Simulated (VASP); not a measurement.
Crystal: ScSi.

```
Sc Si
1.0
     1.73831    1.00361    3.76842
    -1.73831    1.00361    3.76842
     0.00000   -2.00723    3.76842
Sc Si
1 1
Direct
  0.50000 0.50000 0.50000
  0.00000 0.00000 0.00000
```

The cell was built by a generator and needn't be a form met in nature.

- Program: VASP 6.6.1
- Task: relaxation of cell and atoms
- Functional: PBE
- Potentials or basis: VASP PAW PBE potentials, release 64 (Sc_sv, Si)
- Cutoff: 600 eV
- k mesh: 9 × 9 × 9
- Occupations: gaussian, width 0.05 eV
- Spin: no spin polarisation

At the start: pressure -0.3 GPa; volume 19.72 Å³/atom.

Q: How do energy, volume and symmetry change on relaxing?

A: Over 9 steps the energy falls by 2.4 meV/atom and the volume is 19.39 Å³/atom (-1.7 %); space group R-3m (No. 166, to 0.05 Å).

Step by step:
```
step  energy change (eV)  largest force (eV/Å)  pressure (GPa)  volume (Å³)
   1              0.0000                0.0000           -0.25        39.45
   2             -0.0008                0.0000            0.03        39.27
   3             -0.0014                0.0000            0.63        38.87
   4             -0.0017                0.0000            0.60        38.87
   5             -0.0026                0.0000            0.46        38.85
   6             -0.0043                0.0000            0.22        38.82
   7             -0.0025                0.0000           -0.23        38.72
   8             -0.0048                0.0000            0.13        38.80
   9             -0.0048                0.0000            0.02        38.78
```

Final structure:
```
CELL_PARAMETERS angstrom
1.69587 0.97911 3.89241
-1.69587 0.97911 3.89241
0.00000 -1.95822 3.89241
ATOMIC_POSITIONS crystal
Sc 0.50000 0.50000 0.50000
Si 0.00000 0.00000 0.00000
```

The PBE cell relaxation behind this (2 atoms in its input) needed 5.8 min of wall time on one MPI rank of AMD EPYC 7R43 (Zen 3). Launch command: `mpirun -np 1 vasp_std > vasp.out`. The host was shared with other jobs.
